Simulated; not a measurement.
The calculation used an electronic-structure code, DFT PBE, scalar-relativistic, plane waves, PAW. Several structures of CsCuAg3 were relaxed, and the powder pattern of one of them was computed from 10° to 70° in 2θ (λ = 1.5406 Å; lines under 1 % are left out).

Cu Kα1 powder pattern (kinematic, no thermal factors).
```
2θ (°)  relative intensity
 16.08                   8
 18.25                   4
 24.41                  23
 25.92                   4
 30.65                 100
 32.48                   7
 36.98                  65
 37.51                  41
 40.56                   3
 42.01                  22
 44.81                   9
 50.03                   8
 53.29                  22
 53.30                   3
 53.69                  28
 56.04                   1
 56.81                  14
 59.45                   2
 62.74                  24
 63.46                   2
 63.81                   4
 66.64                   4
 66.98                   7
 68.03                   4
```

Question: Which structure gives it?
A.

```cif
data_structure
_symmetry_space_group_name_H-M 'P-6m2'
_symmetry_Int_Tables_number 187
_cell_length_a 5.8430
_cell_length_b 5.8430
_cell_length_c 4.3297
_cell_angle_alpha 90.000
_cell_angle_beta 90.000
_cell_angle_gamma 120.000
_cell_volume 128.01
loop_
_atom_site_label
_atom_site_type_symbol
_atom_site_symmetry_multiplicity
_atom_site_Wyckoff_symbol
_atom_site_fract_x
_atom_site_fract_y
_atom_site_fract_z
_atom_site_occupancy
Cs1 Cs 1 e 0.66667 0.33333 0.00000 1
Cu1 Cu 1 c 0.33333 0.66667 0.00000 1
Ag1 Ag 3 k 0.16518 0.33035 0.50000 1
```

B.

```cif
data_structure
_symmetry_space_group_name_H-M 'P6/mmm'
_symmetry_Int_Tables_number 191
_cell_length_a 5.4722
_cell_length_b 5.4722
_cell_length_c 6.4816
_cell_angle_alpha 90.000
_cell_angle_beta 90.000
_cell_angle_gamma 120.000
_cell_volume 168.09
loop_
_atom_site_label
_atom_site_type_symbol
_atom_site_symmetry_multiplicity
_atom_site_Wyckoff_symbol
_atom_site_fract_x
_atom_site_fract_y
_atom_site_fract_z
_atom_site_occupancy
Cs1 Cs 1 a 0.00000 0.00000 0.00000 1
Cu1 Cu 1 b 0.00000 0.00000 0.50000 1
Ag1 Ag 3 g 0.50000 0.00000 0.50000 1
```

C.

```cif
data_structure
_symmetry_space_group_name_H-M 'P4mm'
_symmetry_Int_Tables_number 99
_cell_length_a 4.8580
_cell_length_b 4.8580
_cell_length_c 5.5082
_cell_angle_alpha 90.000
_cell_angle_beta 90.000
_cell_angle_gamma 90.000
_cell_volume 130.00
loop_
_atom_site_label
_atom_site_type_symbol
_atom_site_symmetry_multiplicity
_atom_site_Wyckoff_symbol
_atom_site_fract_x
_atom_site_fract_y
_atom_site_fract_z
_atom_site_occupancy
Cs1 Cs 1 b 0.50000 0.50000 0.08222 1
Cu1 Cu 1 a 0.00000 0.00000 0.36062 1
Ag1 Ag 2 c 0.00000 0.50000 0.57039 1
Ag2 Ag 1 a 0.00000 0.00000 0.85725 1
```

Answer: C. Its strongest line, at 2θ = 30.65°, has d = λ/(2 sin θ) = 2.915 Å and is the (1 1 1) reflection of the conventional P4mm cell with a = 4.858 Å, c = 5.508 Å. The others have their strongest lines at 27.1° (A); 13.7° (B).

The cells needn't be stable.
